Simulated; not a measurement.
Level of theory: DFT PBE, scalar-relativistic, plane waves, PAW. Settings: cutoff 420 eV, Γ-centred meshes spaced at most about 0.3 Å⁻¹, and about 0.25 Å⁻¹ or finer for metals (2π included), Gaussian smearing. Spin is collinear.

Each guess is relaxed in cell and atoms at zero pressure, on a coarse mesh first where it starts far from rest and then on a converged one. The steps can't lower the symmetry of the start, but it can rise. Energies are static (0 K, no zero-point motion).

Two unrelaxed guesses for TlRh₄:

A.

Space group P-3m1 (No. 164). a = 3.030 Å, b = 3.030 Å, c = 9.744 Å, α = 90.00°, β = 90.00°, γ = 120.00°
```tsv
atom	site	symmetry	x	y	z
Tl	1a	-3m.	0.0000	0.0000	0.0000
Rh	2d	3m.	0.3333	0.6667	0.8659
Rh	2d	3m.	0.3333	0.6667	0.3768
```

B.

Space group I-43m (No. 217). a = 5.826 Å, b = 5.826 Å, c = 5.826 Å, α = 90.00°, β = 90.00°, γ = 90.00°
```tsv
atom	site	symmetry	x	y	z
Tl	2a	-43m	0.0000	0.0000	0.0000
Rh	8c	.3m	0.3153	0.6847	0.3153
```

**Question.** Where do they end, and which end is lower?

**Answer.** A ends lower, by 1.06 eV/atom. A: P-3m1 at 15.5 Å³/atom → P-3m1 at 16.0 Å³/atom; B: I-43m at 19.8 Å³/atom → Im-3m at 20.9 Å³/atom. Counting all near atoms (those within 1.25 times the shortest distance at each site; a plus sign parts nearer from farther groups), the end of A has Tl 12, Rh 12 and the end of B has Tl 8, Rh 2+6. End of A. Conventional cell: a = 2.900 Å, c = 10.955 Å. Tl is surrounded by 6 Rh at 2.89 Å and 6 Tl at 2.90 Å; around Rh on its first site lie 3 Rh at 2.67 Å, 3 Tl at 2.89 Å and 6 Rh at 2.90 Å; Rh on its second site is surrounded by 6 Rh at 2.67 Å and 6 Rh at 2.90 Å. End of B. Conventional cell: a = 5.937 Å. Tl has 8 Rh at 2.57 Å; Rh is surrounded by 2 Tl at 2.57 Å and 6 Rh at 2.97 Å.

Ends held by symmetry can be saddle points. Even the lowest of the cells shown lies +0.32 eV/atom against the elements. These runs have no spin–orbit coupling, which can matter for Tl. The magnetic state reached may not be the lowest. Some types were kept out of the candidates beforehand, so the set may lack a known form.
